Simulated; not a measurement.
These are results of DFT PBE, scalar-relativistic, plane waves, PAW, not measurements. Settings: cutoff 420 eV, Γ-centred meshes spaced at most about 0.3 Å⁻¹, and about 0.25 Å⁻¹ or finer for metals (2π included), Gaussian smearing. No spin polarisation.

Temperature and zero-point effects are left out.

Question: Order these relaxed structures of Mg3Zr2CuSi3 by energy, lowest first, with the energy over the lowest of them.
A.

```
Mg Zr Si Cu
1.0
     7.70389    0.00000    0.00000
    -3.85195    6.67177    0.00000
     0.00000    0.00000    3.13384
Mg Zr Si Cu
3 2 3 1
Cartesian
  1.9585 0.0000 0.0000
  2.8727 4.9757 0.0000
  -0.9792 1.6961 0.0000
  3.8519 2.2239 0.0000
  0.0000 4.4478 0.0000
  4.8180 0.0000 1.5669
  -2.4090 4.1725 1.5669
  1.4430 2.4993 1.5669
  0.0000 0.0000 1.5669
```

B.

```
Mg Zr Si Cu
1.0
     6.15752    0.00000    0.00000
    -3.07876    5.33257    0.00000
     0.00000    0.00000    5.11019
Mg Zr Si Cu
3 2 3 1
Direct
  0.99893 0.49947 0.50000
  0.50053 0.49947 0.50000
  0.50053 0.00107 0.50000
  0.00000 0.00000 0.50000
  0.33333 0.66667 0.00000
  0.79602 0.20398 0.00000
  0.79602 0.59204 0.00000
  0.40796 0.20398 0.00000
  0.00000 0.00000 0.00000
```

C.

```
Mg Zr Si Cu
1.0
     7.95371    0.00000    0.00000
    -3.97686    6.88812    0.00000
     0.00000    0.00000    5.95246
Mg Zr Si Cu
6 4 6 2
Direct
  0.72742 0.00000 0.75000
  0.00000 0.27258 0.25000
  0.27258 0.00000 0.25000
  0.72742 0.72742 0.25000
  0.27258 0.27258 0.75000
  0.00000 0.72742 0.75000
  0.66667 0.33333 0.50000
  0.66667 0.33333 0.00000
  0.33333 0.66667 0.00000
  0.33333 0.66667 0.50000
  0.00000 0.60540 0.25000
  0.39460 0.00000 0.75000
  0.39460 0.39460 0.25000
  0.60540 0.00000 0.25000
  0.00000 0.39460 0.75000
  0.60540 0.60540 0.75000
  0.00000 0.00000 0.50000
  0.00000 0.00000 0.00000
```

Answer: C (0 meV/atom), A (144 meV/atom), B (340 meV/atom). Forms: C P6_3/mcm; A P-62m; B P-6m2. Counting Si atoms around Cu, Mg and Zr (those within 1.25 times the shortest such distance or 1.15 times the sum of covalent radii, 1.27 where that leaves under three; a plus sign parts nearer from farther groups; the shortest distance is added where it exceeds 1.18 times the sum of covalent radii): C has Mg 3+2, Zr 6, Cu 6 from 3.5 Å; A has Mg 6 from 3.0 Å, Zr 6, Cu 3 from 2.9 Å; B has Mg 4 from 3.0 Å, Zr 6, Cu 3. B holds Si–Si units of three or more atoms (shortest 2.39 Å) (bonds between like non-metal atoms; other contacts aren't counted). All come from invented guesses.

Cells relaxed within their symmetry can be saddle points. Some candidate types were left out of the draw beforehand, so a known form may be missing.
